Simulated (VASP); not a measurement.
# AlRu in VASP: single point with LDA

Aim: the single point of AlRu with LDA.

Everything below comes from runs of VASP 6.6.1. Logs are shortened: lines on timing, memory, paths and dates and some standing lists are left out, and cuts for length are marked.

## 1. The slab as given

The cell holds a slab with vacuum, 8 atoms: a = 2.954 Å, b = 4.177 Å, c = 28.245 Å, α = 90.00°, β = 90.00°, γ = 90.00°.

The cell was built by a generator and needn't be a form met in nature.

## 2. Single point, LDA

Contents of INCAR:

```
  ALGO = Fast
  DIPOL = 0.5 0.5 0.323
  EDIFF = 1E-6
  ENCUT = 520
  GGA = CA
  IDIPOL = 3
  ISIF = 2
  ISMEAR = 1
  LASPH = T
  LCHARG = F
  LDIPOL = T
  LREAL = F
  LWAVE = F
  NBANDS = 44
  NELM = 100
  PREC = Accurate
  SIGMA = 0.1
```

Contents of KPOINTS:

```
k-points
0
Gamma
  12 8 1
```

Contents of POSCAR:

```
AlRu
1.0
    2.9538694702      0.0000000000      0.0000000000
    0.0000000000      4.1774022858      0.0000000000
    0.0000000000      0.0000000000     28.2454477060
Ru Al
4 4
Direct
    0.0000000000      0.0000000000      0.2124236111
    0.0000000000      0.5000000000      0.2870935900
    0.0000000000      0.0000000000      0.3583860240
    0.0000000000      0.5000000000      0.4422870811
    0.5000000000      0.5000000000      0.2124236111
    0.5000000000      0.0000000000      0.2848552081
    0.5000000000      0.5000000000      0.3614990742
    0.5000000000      0.0000000000      0.4270019170
```

Potentials or basis: VASP PAW LDA potentials, release 64 (Ru_pv, Al).

Launch:

```console
cat potpaw_LDA.64/Ru_pv/POTCAR potpaw_LDA.64/Al/POTCAR > POTCAR
mpirun -np 1 vasp_std > vasp.out
```

OUTCAR:

```text
EDIFF = 1E-6
   ENCUT = 520
   GGA = CA
   ISIF = 2
   ISMEAR = 1
   LASPH = T
   LREAL = F
   NELM = 100
   PREC = Accurate

 ion  position               nearest neighbor table
   1  0.000  0.000  0.212-   6 2.52   6 2.52   5 2.56   5 2.56   5 2.56   5 2.56   2 2.97   2 2.97

   2  0.000  0.500  0.287-   6 2.56   6 2.56   6 2.56   6 2.56   7 2.57   7 2.57   5 2.57   5 2.57
                             3 2.90   3 2.90   1 2.97   1 2.97
   3  0.000  0.000  0.358-   8 2.44   8 2.44   6 2.55   6 2.55   7 2.56   7 2.56   7 2.56   7 2.56
                             2 2.90   2 2.90   4 3.16   4 3.16
   4  0.000  0.500  0.442-   8 2.59   8 2.59   8 2.59   8 2.59   7 2.72   7 2.72   3 3.16   3 3.16

   5  0.500  0.500  0.212-   1 2.56   1 2.56   1 2.56   1 2.56   2 2.57   2 2.57   6 2.92   6 2.92

   6  0.500  0.000  0.285-   1 2.52   1 2.52   3 2.55   3 2.55   2 2.56   2 2.56   2 2.56   2 2.56
                             5 2.92   5 2.92   7 3.01   7 3.01
   7  0.500  0.500  0.361-   3 2.56   3 2.56   3 2.56   3 2.56   2 2.57   2 2.57   4 2.72   4 2.72
                             8 2.79   8 2.79   6 3.01   6 3.01
   8  0.500  0.000  0.427-   3 2.44   3 2.44   4 2.59   4 2.59   4 2.59   4 2.59   7 2.79   7 2.79

  LATTYP: Found a simple orthorhombic cell.
 ALAT       =     2.9538694702
 B/A-ratio  =     1.4142135690
 C/A-ratio  =     9.5621854625

  Lattice vectors:

 A1 = (   2.9538694702,   0.0000000000,   0.0000000000)
 A2 = (   0.0000000000,   4.1774022858,   0.0000000000)
 A3 = (   0.0000000000,   0.0000000000,  28.2454477060)

Analysis of symmetry for initial positions (statically):
=====================================================================
 Subroutine PRICEL returns:
 Original cell was already a primitive cell.

 Routine SETGRP: Setting up the symmetry group for a
 simple orthorhombic supercell.

 Subroutine GETGRP returns: Found  4 space group operations
 (whereof  4 operations were pure point group operations)
 out of a pool of  8 trial point group operations.

The static configuration has the point symmetry C_2v.

Analysis of symmetry for dynamics (positions and initial velocities):
=====================================================================
 Subroutine PRICEL returns:
 Original cell was already a primitive cell.

 Routine SETGRP: Setting up the symmetry group for a
 simple orthorhombic supercell.

 Subroutine GETGRP returns: Found  4 space group operations
 (whereof  4 operations were pure point group operations)
 out of a pool of  8 trial point group operations.

The dynamic configuration has the point symmetry C_2v.

 Subroutine INISYM returns: Found  4 space group operations
 (whereof  4 operations are pure point group operations),
 and found     1 'primitive' translations

----------------------------------------------------------------------------------------

                                     Primitive cell

  volume of cell :     348.5347

  direct lattice vectors                    reciprocal lattice vectors
     2.953869470  0.000000000  0.000000000     0.338538994  0.000000000  0.000000000
     0.000000000  4.177402286  0.000000000     0.000000000  0.239383218  0.000000000
     0.000000000  0.000000000 28.245447706     0.000000000  0.000000000  0.035403935

  length of vectors
     2.953869470  4.177402286 28.245447706     0.338538994  0.239383218  0.035403935

  position of ions in fractional coordinates (direct lattice)
     0.000000000  0.000000000  0.212423611
     0.000000000  0.500000000  0.287093590
     0.000000000  0.000000000  0.358386024
     0.000000000  0.500000000  0.442287081
     0.500000000  0.500000000  0.212423611
     0.500000000  0.000000000  0.284855208
     0.500000000  0.500000000  0.361499074
     0.500000000  0.000000000  0.427001917

  ion indices of the primitive-cell ions
   primitive index   ion index
                 1           1
                 2           2
                 3           3
                 4           4
                 5           5
                 6           6
                 7           7
                 8           8

----------------------------------------------------------------------------------------

 KPOINTS: k-points

Automatic generation of k-mesh.
 Grid dimensions read from file:
 generate k-points for:   12    8    1

 Generating k-lattice:

  Cartesian coordinates                     Fractional coordinates (reciprocal lattice)
     0.028211583  0.000000000  0.000000000     0.083333333  0.000000000  0.000000000
     0.000000000  0.029922902  0.000000000     0.000000000  0.125000000  0.000000000
     0.000000000  0.000000000  0.035403935     0.000000000  0.000000000  1.000000000

  Length of vectors
     0.028211583  0.029922902  0.035403935

  Shift w.r.t. Gamma in fractional coordinates (k-lattice)
     0.000000000  0.000000000  0.000000000

 Subroutine IBZKPT returns following result:
 ===========================================

 Found     35 irreducible k-points:

 Following reciprocal coordinates:
            Coordinates               Weight
  0.000000  0.000000  0.000000      1.000000
  0.083333  0.000000  0.000000      2.000000
  0.166667  0.000000  0.000000      2.000000
  0.250000  0.000000  0.000000      2.000000
  0.333333  0.000000  0.000000      2.000000
  0.416667  0.000000  0.000000      2.000000
[... 16 lines left out ...]
  0.083333  0.375000  0.000000      4.000000
  0.166667  0.375000  0.000000      4.000000
 [... further k-points ...]
   k-points           NKPTS =     35   k-points in BZ     NKDIM =     35   number of bands    NBANDS=     44
   number of dos      NEDOS =    301   number of ions     NIONS =      8
   total plane-waves  NPLWV = 161280
   dimension x,y,z NGX =    24 NGY =   32 NGZ =  210
   dimension x,y,z NGXF=    48 NGYF=   64 NGZF=  420
   ions per type =               4   4
   NGX,Y,Z   is equivalent  to a cutoff of  13.51, 12.73, 12.36 a.u.
   NGXF,Y,Z  is equivalent  to a cutoff of  27.01, 25.47, 24.72 a.u.
 SYSTEM =  unknown system
   PREC   = accura    normal or accurate (medium, high low for compatibility)
   ISTART =      0    job   : 0-new  1-cont  2-samecut
   ICHARG =      2    charge: 1-file 2-atom 10-const
   ISPIN  =      1    spin polarized calculation?
   LNONCOLLINEAR =      F non collinear calculations
   LSORBIT =      F    spin-orbit coupling
   LASPH  =      T    aspherical Exc in radial PAW
   ENCUT  =  520.0 eV  38.22 Ry    6.18 a.u.   5.49  7.77 52.52*2*pi/ulx,y,z
   NELM   =    100;   NELMIN=  2; NELMDL= -5     # of ELM steps
   EDIFF  = 0.1E-05   stopping-criterion for ELM
[... 8 lines left out ...]
   TEBEG  =    0.0;   TEEND  =   0.0 temperature during run
   PSTRESS=    0.0 pullay stress
   NELECT =      68.0000    total number of electrons
   NUPDOWN=      -1.0000    fix difference up-down
   EMIN   =  10.00;   EMAX   =-10.00  energy-range for DOS
   EFERMI =   0.00;   METHOD = LEGACY
   ISMEAR =     1;   SIGMA  =   0.10  broadening in eV -4-tet -1-fermi 0-gaus
   EFERMI_NEDOS =   21; number of points for ismear=-14 and -15
   IALGO  =     68    algorithm
   IMIX   =      4    mixing-type and parameters
     AMIX     =   0.40;   BMIX     =  1.00
     AMIX_MAG =   1.60;   BMIX_MAG =  1.00
  volume/ion in A,a.u.               =      43.57       294.00
  Fermi-wavevector in a.u.,A,eV,Ry     =   0.949502  1.794298 12.266382  0.901554
  Thomas-Fermi vector in A             =   2.077791
   LORBIT       =      0    0 simple, 1 ext, 2 COOP (PROOUT), +10 PAW based schemes
   GGA     = CA    functional components
   LHFCALC =     F    Hartree Fock is set to
   AEXX    =    0.0000 exact exchange contribution
   IVDW    =     0    specifies the selected vdW correction
   LEPSILON=     F    determine dielectric tensor
   LRPA    =     F    only Hartree local field effects (RPA)
 non-spin polarized calculation
 RMM-DIIS sequential band-by-band and
 Methfessel and Paxton  Order N= 1 SIGMA  =   0.10
  energy-cutoff  :      520.00
  volume of cell :      348.53
 maximum number of plane-waves:      9481
 NGX is ok and might be reduce to    24
   NGX = 11   NGY = 15   NGZ =105

 dipolmoment           0.000000      0.000000     -0.005911 electrons x Angstroem

 number of electron      67.9999978 magnetization

 dipolmoment           0.000000      0.000000      0.005806 electrons x Angstroem

 Free energy of the ion-electron system (eV)
  ---------------------------------------------------
  ext. energy  EPLUGINS =         0.00000000
  ---------------------------------------------------
  free energy    TOTEN  =       -60.31299674 eV

  energy without entropy =      -60.31134006  energy(sigma->0) =      -60.31244451

 E-fermi :  -0.1576     XC(G=0):  -4.6390

 val. band max:       -0.1687281411   @ k =   0.0000   0.0000   0.0000
 cond. band min:      -0.1545336030   @ k =   0.0000   0.2500   0.0000
 fundamental gap:      0.0141945381
 Fermi energy:        -0.1575550475

 k-point     1 :       0.0000    0.0000    0.0000
  band No.  band energies     occupation
      1     -42.0265      2.00000
      2     -42.0198      2.00000
      3     -41.8868      2.00000
      4     -41.8860      2.00000
      5     -41.8647      2.00000
      6     -41.8203      2.00000
[... 36 lines left out ...]
     43       5.5025      0.00000
     44       5.7841      0.00000

 k-point     2 :       0.0833    0.0000    0.0000
  band No.  band energies     occupation
      1     -42.0247      2.00000
      2     -42.0181      2.00000
      3     -41.8853      2.00000
      4     -41.8844      2.00000
      5     -41.8810      2.00000
      6     -41.8189      2.00000
[... 1026 lines left out ...]
 k-point    24 :       0.1667    0.3750    0.0000
  band No.  band energies     occupation
      1     -42.0423      2.00000
      2     -42.0208      2.00000
      3     -41.9240      2.00000
      4     -41.8899      2.00000
      5     -41.8642      2.00000
      6     -41.8382      2.00000
[... 36 lines left out ...]
     43       5.5824      0.00000
     44       6.1969      0.00000

 [... further k-points ...]

------------------------ aborting loop because EDIFF is reached ----------------------------------------

 vacuum level on the upper side and lower side of the slab       (xc-potential included)        -0.091        -0.177

  FORCE on cell =-STRESS in cart. coord.  units (eV):
  Direction    XX          YY          ZZ          XY          YZ          ZX
  --------------------------------------------------------------------------------------
  -------------------------------------------------------------------------------------
  Total       -4.8966607     -6.7767237     -1.6611658      0.0000000      0.0000000      0.0000000
  in kB      -22.5094319    -31.1518827     -7.6362037      0.0000000      0.0000000      0.0000000
  external PRESSURE =     -20.4325061 kB  Pullay stress =       0.0000000 kB

 VOLUME and BASIS-vectors are now :
 -----------------------------------------------------------------------------
  energy-cutoff  :      520.00
  volume of cell :      348.53
      direct lattice vectors                 reciprocal lattice vectors
     2.953869470  0.000000000  0.000000000     0.338538994  0.000000000  0.000000000
     0.000000000  4.177402286  0.000000000     0.000000000  0.239383218  0.000000000
     0.000000000  0.000000000 28.245447706     0.000000000  0.000000000  0.035403935

 POSITION                                       TOTAL-FORCE (eV/Angst)
 -----------------------------------------------------------------------------------
      0.00000      0.00000      6.00000         0.000000      0.000000     -0.137811
      0.00000      2.08870      8.10909         0.000000      0.000000      0.054261
      0.00000      0.00000     10.12277         0.000000      0.000000      0.006156
      0.00000      2.08870     12.49260         0.000000      0.000000     -1.873827
      1.47693      2.08870      6.00000         0.000000      0.000000      0.096165
      1.47693      0.00000      8.04586         0.000000      0.000000      0.053375
      1.47693      2.08870     10.21070         0.000000      0.000000      0.329402
      1.47693      0.00000     12.06086         0.000000      0.000000      1.472278
 -----------------------------------------------------------------------------------
    total drift:                                0.000000      0.000000      0.000664

  FREE ENERGIE OF THE ION-ELECTRON SYSTEM (eV)
  ---------------------------------------------------
  free  energy   TOTEN  =       -60.3129967358 eV

  energy  without entropy=      -60.3113400620  energy(sigma->0) =      -60.31244451

 vacuum level on the upper side and lower side of the slab         4.756         4.668
```

It took 8.2 min on 1 thread of Intel Xeon 6975P-C (Granite Rapids), shared host; peak memory 0.58 GiB.

What came out:

| Property | Result |
| --- | --- |
| Free energy | -60.3130 eV |
| Largest force | 1.874 eV/Å |
| Band gap on the k mesh | none (metal or under the smearing width) |

Forces in eV/Å, atoms in the order of the input:
```
Ru   0.000  0.000 -0.138
Ru   0.000  0.000  0.054
Ru   0.000  0.000  0.006
Ru   0.000  0.000 -1.874
Al   0.000  0.000  0.096
Al   0.000  0.000  0.053
Al   0.000  0.000  0.329
Al   0.000  0.000  1.472
```
